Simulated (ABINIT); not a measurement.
Write an ASE script for ABINIT 10.8.3 (patched build) that does the following.

```
Task                : single point
Functional          : PBE
Potentials or basis : JTH PAW PBE v2.0
Cutoff              : 707 eV
k mesh              : 10 × 10 × 10
Occupations         : fermi-dirac, width 0.05 eV
Spin                : no spin polarisation
Fine-grid cutoff    : 1306.15 eV
```

The structure of CuO lies in POSCAR:

```
CuO
1.0
    2.5525506100      0.0000000000      0.0000000000
    0.0000000000      2.5525506100      0.0000000000
    0.0000000000      0.0000000000      2.5525506100
Cu O
1 1
Direct
    0.0000000000      0.0000000000      0.0000000000
    0.5000000000      0.5000000000      0.5000000000
```

Measurements of this composition are mostly on another form, of space group No. 15.

One way to write it, as run:

run.py

```python
import json, os
import numpy as np
from ase.units import GPa
from ase.calculators.abinit import Abinit, AbinitProfile
from ase.io import read

atoms = read('POSCAR')

profile = AbinitProfile(command='mpirun --bind-to none -np 4 abinit', pp_paths=[os.path.abspath('pseudos')])
params = dict(
    pps='pawxml', xc='PBE',
    ecut=707.496,
    pawecutdg=1306.1465,
    pawxcdev=0,
    kptopt=1,
    ngkpt=[10, 10, 10],
    nshiftk=1,
    shiftk=[0.0, 0.0, 0.0],
    ixc=11,
    nband=17,
    occopt=3,
    tsmear=0.05,
    nstep=100,
    tolvrs=1e-09,
    prtwf=0,
    prtden=0,
)

atoms.calc = Abinit(profile=profile, directory='run', **params)
energy = atoms.get_potential_energy()
forces = atoms.get_forces()
stress = atoms.get_stress()
print(f'energy {energy:.6f} eV')
print('forces (eV/A)')
print(np.round(forces, 5))
print('stress (GPa, Voigt, tension positive)', np.round(stress / GPa, 4))
json.dump(dict(energy=energy, forces=forces.tolist(), stress=stress.tolist(), cell=atoms.cell.tolist(), frac=atoms.get_scaled_positions(wrap=False).tolist()), open('results.json', 'w'))
```

Potentials or basis: JTH PAW PBE v2.0.

Command:

```console
$ python run.py
```

Results of the run:

```
Pressure                                              : 20.5 GPa
Band gap on the k mesh                                : none (metal or under the smearing width)
Valence electrons inside the program's atomic spheres : Cu 17.29; O 4.46
```

Caveat: so large a pressure means that the cell lies far from this level's equilibrium, or that cutoff or potentials fall short; an odd number of electrons without spin polarisation forces a metal; a magnetic or distorted state may lie lower; the run has no spin polarisation; semilocal functionals often make such compounds metallic where correlation or magnetic order opens a gap, which also shifts bond lengths.

Run time: 13 s on 4 threads of Arm Neoverse V1, with other jobs on the host, peak memory 0.36 GiB.
